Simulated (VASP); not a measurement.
# MoS2 in VASP: notebook, part 2 of 2

VASP 6.6.1. Earlier steps stand in the parts before.

### Step 3. Single point, PBE+D3(BJ)

This run uses another cell than the first one, of 91.64 Å³/atom, 1.009 times its volume.

INCAR

```
ALGO = Fast ; DIPOL = 0.5 0.5 0.500
EDIFF = 1E-6 ; ENCUT = 520
GGA = PE ; IDIPOL = 3
ISIF = 2 ; ISMEAR = 0
IVDW = 12 ; LASPH = True
LCHARG = False ; LDIPOL = True
LREAL = False ; LWAVE = False
NBANDS = 20 ; NELM = 100
PREC = Accurate ; SIGMA = 0.1
```

KPOINTS

```
k-points
0
Gamma
  18 18 1
```

POSCAR

```
MoS2
1.0
    3.1496505313      0.0000000000      0.0000000000
   -1.5748252656      2.7276773731      0.0000000000
    0.0000000000      0.0000000000     32.0000000000
Mo S
1 2
Direct
    0.0000000000      0.0000000000      0.5000000000
    0.3333333333      0.6666666667      0.5498983510
    0.6666666667      0.3333333333      0.4501016490
```

Potentials or basis: VASP PAW PBE potentials, release 64 (Mo_sv, S).

Run with:

```sh
$ cat potpaw_PBE.64/Mo_sv/POTCAR potpaw_PBE.64/S/POTCAR > POTCAR
$ mpirun -np 1 vasp_std > vasp.out
```

OUTCAR:

```text
EDIFF = 1E-6
   ENCUT = 520
   GGA = PE
   ISIF = 2
   ISMEAR = 0
   IVDW = 12
   LASPH = True
   LREAL = False
   NELM = 100
   PREC = Accurate
 IVDW          = 12

 ion  position               nearest neighbor table
   1  0.000  0.000  0.500-   2 2.42   3 2.42   2 2.42   3 2.42   3 2.42   2 2.42
   2  0.333  0.667  0.550-   1 2.42   1 2.42   1 2.42
   3  0.667  0.333  0.450-   1 2.42   1 2.42   1 2.42

  LATTYP: Found a hexagonal cell.
 ALAT       =     3.1496505313
 C/A-ratio  =    10.1598573181

  Lattice vectors:

 A1 = (   3.1496505313,   0.0000000000,   0.0000000000)
[... 755 lines left out ...]
  --------------------------------------------------------------------------------------
  -------------------------------------------------------------------------------------
  Total      -0.12042    -0.12042     0.12147    -0.00000     0.00000    -0.00000
  in kB      -0.70179    -0.70179     0.70790    -0.00000     0.00000    -0.00000
  external pressure =       -0.23 kB  Pullay stress =        0.00 kB

 VOLUME and BASIS-vectors are now :
 -----------------------------------------------------------------------------
  energy-cutoff  :      520.00
  volume of cell :      274.92
      direct lattice vectors                 reciprocal lattice vectors
     3.149650531  0.000000000  0.000000000     0.317495541  0.183306136  0.000000000
    -1.574825266  2.727677373  0.000000000     0.000000000  0.366612272  0.000000000
     0.000000000  0.000000000 32.000000000     0.000000000  0.000000000  0.031250000

 POSITION                                       TOTAL-FORCE (eV/Angst)
 -----------------------------------------------------------------------------------
      0.00000      0.00000     16.00000         0.000000      0.000000      0.000000
     -0.00000      1.81845     17.59675        -0.000000      0.000000      0.045610
      1.57483      0.90923     14.40325         0.000000     -0.000000     -0.045610
 -----------------------------------------------------------------------------------
    total drift:                               -0.000000      0.000000      0.000000

  FREE ENERGIE OF THE ION-ELECTRON SYSTEM (eV)
  ---------------------------------------------------
  free  energy   TOTEN  =       -21.9640210819 eV

  energy  without entropy=      -21.9560937274  energy(sigma->0) =      -21.96005740

 vacuum level on the upper side and lower side of the slab         2.485         2.485
```

OSZICAR:

```text
N       E                     dE             d eps       ncg     rms          rms(c)
DAV:   1     0.151712808669E+03    0.15171E+03   -0.12728E+04  2072   0.971E+02
DAV:   2    -0.886165455161E+01   -0.16057E+03   -0.15593E+03  2140   0.205E+02
DAV:   3    -0.224011367056E+02   -0.13539E+02   -0.13437E+02  2000   0.547E+01
[... 15 lines left out ...]
RMM:  19    -0.210077124762E+02   -0.19063E-04   -0.11777E-06  1241   0.546E-03    0.374E-03
RMM:  20    -0.210077264797E+02   -0.14003E-04   -0.67189E-07  1323   0.336E-03    0.266E-03
RMM:  21    -0.210077302195E+02   -0.37397E-05   -0.13963E-07   940   0.150E-03    0.644E-04
RMM:  22    -0.210077318978E+02   -0.16783E-05   -0.65918E-08   743   0.114E-03    0.404E-04
RMM:  23    -0.210077327287E+02   -0.83096E-06   -0.16846E-08   608   0.949E-04
   1 F= -.21964021E+02 E0= -.21960057E+02  d E =-.792735E-02
```

Wall time 2 min (1 thread of Intel Xeon 6975P-C (Granite Rapids), shared host); peak memory 0.49 GiB.

What came out:

```yaml
Free_energy: -21.9640 eV
Largest_force: 0.046 eV/Å
Band_gap_on_the_k_mesh: none (metal or under the smearing width)
Dispersion_energy_per_atom: -0.319 eV
```

Forces on the atoms (eV/Å):
```
Mo   0.000  0.000  0.000
S    0.000  0.000  0.046
S    0.000  0.000 -0.046
```

### Step 4. Single point, PBE+D3(BJ)

INCAR

```
PREC = Accurate
ENCUT = 520
EDIFF = 1E-6
ISMEAR = 0
SIGMA = 0.1
LREAL = F
LASPH = T
NELM = 100
ALGO = Fast
ISIF = 2
LWAVE = F
LCHARG = T
LDIPOL = T
IDIPOL = 3
DIPOL = 0.5 0.5 0.500
GGA = PE
IVDW = 12
LELF = T
LVHAR = T
LVACPOTAV = T
NBANDS = 35
```

KPOINTS

```
Automatic mesh
0
Gamma
  18 18 1
```

POSCAR

```
MoS2
1.0
    3.1358730797      0.0000000000      0.0000000000
   -1.5679365398      2.7157457501      0.0000000000
    0.0000000000      0.0000000000     45.4658435431
Mo S
2 4
Direct
    0.0000000000      0.0000000000      0.4350881964
    0.3333333333      0.6666666667      0.5648725584
    0.3333333333      0.6666666667      0.4702844143
    0.6666666667      0.3333333333      0.3997571150
    0.0000000000      0.0000000000      0.6002673034
    0.6666666667      0.3333333333      0.5297304126
```

Run with:

```sh
$ cat potpaw_PBE.64/Mo_sv/POTCAR potpaw_PBE.64/S/POTCAR > POTCAR
$ mpirun -np 1 vasp_std > vasp.out
```

Run time: 7.2 min. Hardware: 1 thread of Intel Xeon 6975P-C (Granite Rapids), shared host; peak memory 0.73 GiB.

The run converged. Its results:

```
Free energy                     : -44.2508 eV
Largest force                   : 0.015 eV/Å
Band gap on the k mesh          : none (metal or under the smearing width)
Dispersion energy per atom      : -0.385 eV
Work function of the upper face : 5.09 eV
Work function of the lower face : 5.05 eV
```

Forces in eV/Å, atoms in the order of the input:
```
Mo   0.000  0.000  0.001
Mo   0.000  0.000 -0.005
S    0.000  0.000 -0.014
S    0.000  0.000  0.006
S    0.000  0.000 -0.003
S    0.000  0.000  0.015
```

Levels at points of the mesh, in eV from the Fermi level:
```
           k point  band 22  band 23  band 24  band 25  band 26  band 27  band 28  band 29  band 30  band 31
(0.00, 0.00, 0.00)    -0.87    -0.87    -0.85    -0.85    -0.39    -0.15    -0.15    -0.04    -0.04     3.14
(0.50, 0.00, 0.00)    -2.70    -2.29    -2.17    -1.64    -1.42     1.28     1.31     1.84     1.97     3.19
```

### Step 5. Overview

| cell | further INCAR settings | gap on the mesh (eV) | largest force (eV/Å) |
| --- | --- | --- | --- |
| P-3m1, 90.84 Å³/atom | ALGO = Fast; EDIFF = 1e-07; NBANDS = 20 | none | 0.01 |
| P-3m1, 91.64 Å³/atom | ALGO = Fast; EDIFF = 1e-06; NBANDS = 20 | none | 0.05 |
| P3m1, 64.53 Å³/atom | ALGO = Fast; EDIFF = 1e-06; NBANDS = 35 | none | 0.02 |

Alike in all rows: task single point; level PBE+D3(BJ); potentials or basis VASP PAW PBE potentials, release 64 (Mo_sv, S); no spin polarisation; k mesh 18 × 18 × 1; cutoff (eV) 520; smearing gaussian 0.1 eV.

Every run on the cell as given and a fine mesh finds a metal.

Absolute energies hang on the potentials; compare differences alone.
